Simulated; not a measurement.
The cell is LaGa2N3, ordered on the rocksalt lattice (P-3m1) with 6 atoms a cell; cell and atoms were relaxed with r2SCAN. It is trigonal, P-3m1 (No. 164); conventional cell a = 3.269 Å, c = 7.877 Å, 12.15 Å³ an atom. La has 6 N at 2.48 Å; Ga has 6 N at 2.20–2.23 Å; N has 3 Ga at 2.20 Å and 3 La at 2.48 Å; N has 6 Ga at 2.23 Å.

```
CELL_PARAMETERS angstrom
3.26916 0.00000 0.00000
-1.63458 2.83117 0.00000
0.00000 0.00000 7.87667
ATOMIC_POSITIONS crystal
La 0.00000 0.00000 0.00000
Ga 0.66667 0.33333 0.65124
Ga 0.33333 0.66667 0.34876
N 0.33333 0.66667 0.79501
N 0.00000 0.00000 0.50000
N 0.66667 0.33333 0.20499
```

3 runs of a PAW code on this cell differ in the functional (and in the settings that go with it). Levels are in eV from each run's valence top; v1 is the last filled band, c1 the first empty one.

Run A, mean stress -1.6 GPa (compression positive):

| point | v2 | v1 | c1 | c2 |
| --- | --- | --- | --- | --- |
| Γ | -0.80 | -0.51 | 1.64 | 3.81 |
| M | -0.53 | -0.11 | 0.77 | 2.75 |
| K | -2.33 | 0.00 | 3.97 | 3.97 |

Run B, mean stress +4.1 GPa (compression positive):

| point | v2 | v1 | c1 | c2 |
| --- | --- | --- | --- | --- |
| Γ | -0.87 | -0.54 | 0.69 | 2.38 |
| M | -0.56 | -0.10 | -0.01 | 1.64 |
| K | -2.15 | 0.00 | 2.65 | 2.65 |

Run C, mean stress 0.0 GPa (compression positive):

| point | v2 | v1 | c1 | c2 |
| --- | --- | --- | --- | --- |
| Γ | -0.87 | -0.55 | 1.10 | 2.78 |
| M | -0.57 | -0.10 | 0.28 | 2.07 |
| K | -2.22 | 0.00 | 3.03 | 3.03 |

**Question.** Match the runs to PBE, r2SCAN, HSE06.

**Answer.** A is HSE06, B is PBE, C is r2SCAN. In order of the gap: PBE none (overlap 0.01), r2SCAN 0.28, HSE06 0.77 eV. The stress vanishes for r2SCAN, which relaxed the cell.

No spin polarisation and no zero-point or thermal motion; the cell was built from a prototype and may be hypothetical.

The runs are scalar-relativistic, without spin-orbit coupling.

The stress of a hybrid is loosely converged in these runs.

Gaps or overlaps of about a tenth of an eV are at the limit of these meshes: between the points read a gap can be smaller or closed.

The meshes of the hybrids are coarse, so their gaps aren't converged to the digits shown.

Wall time of the runs with 6 atoms in the input: PBE band structure, 8.2 s; r2SCAN single point, 13 s; PBE relaxation, 49 s; r2SCAN relaxation, 59 s; HSE06 single point, 98 s. They ran on 4 threads of Arm Neoverse N1. Launch command: `dft run input.yaml --threads 4 --pin off --max-ram 5529MiB --backend cpu --events-out ev --progress --plain --runs-dir out`. The times give a sense of scale, and aren't a controlled comparison. The hosts were shared with other jobs. The program was a development build.
